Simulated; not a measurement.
KAgBr2, ordered on the rocksalt lattice (R-3m) with 4 atoms a cell, relaxed with r2SCAN: 3 runs in a PAW code, each a construction of maximally localised Wannier functions. It is trigonal, R-3m (No. 166); conventional cell a = 4.371 Å, c = 21.208 Å, 29.25 Å³ an atom. K has 6 Br at 3.24 Å; Ag has 6 Br at 2.94 Å; Br has 3 Ag at 2.94 Å and 3 K at 3.24 Å. Spin-unpolarised throughout. Whether this structure exists isn't addressed.

```yaml
crystal:
  lattice:
    - [2.18561, 1.26186, 7.06935]
    - [-2.18561, 1.26186, 7.06935]
    - [0.00000, -2.52373, 7.06935]
  atoms:
    - { symbol: K, position: [0.00000, 0.00000, 0.00000] }
    - { symbol: Ag, position: [0.50000, 0.50000, 0.50000] }
    - { symbol: Br, position: [0.23773, 0.23773, 0.23773] }
    - { symbol: Br, position: [0.76227, 0.76227, 0.76227] }
```

Windows count from the top of the filled bands; a dash means that no such window was set (without an outer window there is no disentanglement). Rows marked drawn have settings drawn at random (some not listed).

| functional | SCF mesh | trial orbitals | functions | mesh | window (eV) | frozen (eV) | settings | Ω total (Å²) | Ω invariant (Å²) | largest spread (Å²) | least projectability | interpolation miss of the model's filled bands (eV, to the nearest computed level) |
| --- | --- | --- | --- | --- | --- | --- | --- | --- | --- | --- | --- | --- |
| PBE | 6×6×6 | Ag d, Br p | 11 | 4×4×4 | – | – | chosen | 14.63 | 14.35 | 1.83 | 0.92 | 0.027 |
| r2SCAN | 6×6×6 | Ag d, Br p | 11 | 4×4×4 | – | – | chosen | 14.23 | 13.99 | 1.77 | 0.94 | 0.023 |

Problem. Estimate from these rows what the further settings give.

| functional | SCF mesh | trial orbitals | functions | mesh | window (eV) | frozen (eV) | settings |
| --- | --- | --- | --- | --- | --- | --- | --- |
| PBE | 6×6×6 | Ag d, Br p | 11 | 3×3×3 | – | – | drawn |

Solution.
```tsv
functional	SCF mesh	trial orbitals	functions	mesh	window (eV)	frozen (eV)	settings	Ω total (Å²)	Ω invariant (Å²)	largest spread (Å²)	least projectability	interpolation miss of the model's filled bands (eV, to the nearest computed level)
PBE	6×6×6	Ag d, Br p	11	3×3×3	–	–	drawn	14.01	13.71	1.77	0.92	0.097
```

The runs are scalar-relativistic, without spin-orbit coupling.

Timing: 3 timed runs behind this (inputs of 4 atoms) needed 3.7 to 8.7 s of wall time each, on 4 threads of Arm Neoverse V1. Launch command: `dft run input.yaml --threads 4 --pin off --max-ram 3686MiB --backend cpu --events-out ev --progress --plain --runs-dir out`. The hosts were shared, and the program was a development build.
